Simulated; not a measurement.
An ordered 4-atom cell of Na2BrF on the rocksalt lattice (R-3m), relaxed with r2SCAN: 4 runs in a plane-wave code, each a calculation of independent-particle optics. The symmetry is R-3m (No. 166, trigonal); conventional cell a = 3.760 Å, c = 18.383 Å, 18.75 Å³ an atom. Around F lie 6 Na at 2.49 Å; around Br lie 6 Na at 2.85 Å; around Na lie 3 F at 2.49 Å and 3 Br at 2.85 Å. The calculation is spin-unpolarised, and the structure need not be a phase that has been made.

```xyz
4
Lattice="1.8799 1.0853 6.1277 -1.8799 1.0853 6.1277 0.0000 -2.1707 6.1277" Properties=species:S:1:pos:R:3 pbc="T T T"
F     1.8799    1.0853    6.1277
Br    0.0000    0.0000    9.1916
Na    0.0000    0.0000    4.9145
Na    0.0000    0.0000   13.4686
```

On meshes this coarse, single peaks can be features of the mesh. No local fields, no excitons; the zone sum runs over the cells of the mesh, and ε∞ includes the bands left out of the spectrum. Up to four peaks are listed, those above 15 % of the tallest and inside the complete range; the four can differ from row to row. Rows marked drawn have settings drawn at random (some not listed).

```tsv
functional	k mesh	broadening (eV)	scissors (eV)	range (eV)	settings	direct gap on the mesh before scissors (eV)	ε∞ xx	ε∞ yy	ε∞ zz	complete up to (eV)	tallest peaks of mean ε₂ (eV)
r2SCAN	6×6×6	0.1	0.00	0–16	chosen	3.80	2.55	2.55	2.63	16.0	9.00 9.65 10.55 11.25
PBE	6×6×6	0.1	1.26 (to HSE06)	0–16	chosen	3.16	2.56	2.56	2.61	16.0	9.55 10.20 11.20 11.85
PBE	4×4×4	0.03	1.50	0–15	drawn	3.16	2.53	2.53	2.58	15.0	9.80 10.40 11.40 12.00
```

Question: Estimate from these rows what the further settings give.
```csv
functional,k mesh,broadening (eV),scissors (eV),range (eV),settings
PBE,6×6×6,0.1,0.00,0–16,chosen
```

Answer:

| functional | k mesh | broadening (eV) | scissors (eV) | range (eV) | settings | direct gap on the mesh before scissors (eV) | ε∞ xx | ε∞ yy | ε∞ zz | complete up to (eV) | tallest peaks of mean ε₂ (eV) |
| --- | --- | --- | --- | --- | --- | --- | --- | --- | --- | --- | --- |
| PBE | 6×6×6 | 0.1 | 0.00 | 0–16 | chosen | 3.16 | 2.77 | 2.77 | 2.83 | 16.0 | 8.25 8.95 9.90 10.60 |

Spin-orbit coupling is left out.

Time and hardware: 4 timed runs behind this (inputs of 4 atoms) took 9 to 30 s of wall time each, on 4 threads of Arm Neoverse V1. Launch command: `dft run input.yaml --threads 4 --pin off --max-ram 3686MiB --backend cpu --events-out ev --progress --plain --runs-dir out`. The hosts were shared with other jobs. The program was a development build.
